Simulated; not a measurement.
Method: DFT PBE, scalar-relativistic, plane waves, PAW. Several structures of Zr2Si2C were relaxed, and the powder pattern of one of them was computed from 10° to 70° in 2θ (λ = 1.5406 Å; lines under 1 % are left out).

Cu Kα1 powder pattern (kinematic, no thermal factors).
2θ (°) (relative intensity): 12.30 (4), 24.74 (6), 27.72 (100), 32.93 (7), 37.49 (26), 38.56 (20), 40.62 (33), 41.62 (60), 46.36 (38), 50.74 (1), 52.42 (10), 54.87 (8), 55.67 (21), 61.83 (2), 63.31 (20), 64.77 (2), 64.77 (4), 66.22 (2), 69.06 (17)

Question: Which structure gives it?
1.

Space group Immm (No. 71). a = 3.177 Å, b = 6.822 Å, c = 7.344 Å, α = 90.00°, β = 90.00°, γ = 90.00°
| atom | site | symmetry | x | y | z |
| --- | --- | --- | --- | --- | --- |
| Zr | 4j | mm2 | 0.5000 | 0.0000 | 0.2258 |
| Si | 4h | m2m | 0.0000 | 0.1815 | 0.5000 |
| C | 2a | mmm | 0.0000 | 0.0000 | 0.0000 |

2.

Space group P-4m2 (No. 115). a = 3.679 Å, b = 3.679 Å, c = 5.638 Å, α = 90.00°, β = 90.00°, γ = 90.00°
```
atom  site  symmetry       x       y       z
  Zr    2g      2mm. 0.0000  0.5000  0.8256
  Si    2g      2mm. 0.0000  0.5000  0.3167
   C    1d      -4m2  0.0000  0.0000  0.5000
```

3.

Space group I4/mmm (No. 139). a = 3.299 Å, b = 3.299 Å, c = 14.383 Å, α = 90.00°, β = 90.00°, γ = 90.00°
| atom | site | symmetry | x | y | z |
| --- | --- | --- | --- | --- | --- |
| Zr | 4e | 4mm | 0.0000 | 0.0000 | 0.4060 |
| Si | 4d | -4m2 | 0.0000 | 0.5000 | 0.2500 |
| C | 2a | 4/mmm | 0.0000 | 0.0000 | 0.0000 |

Answer: 3. Its strongest line, at 2θ = 27.72°, has d = λ/(2 sin θ) = 3.216 Å and is the (1 0 1) reflection of the conventional I4/mmm cell with a = 3.299 Å, c = 14.383 Å. The others have their strongest lines at 39.7° (1); 34.5° (2).

The cells needn't be stable.
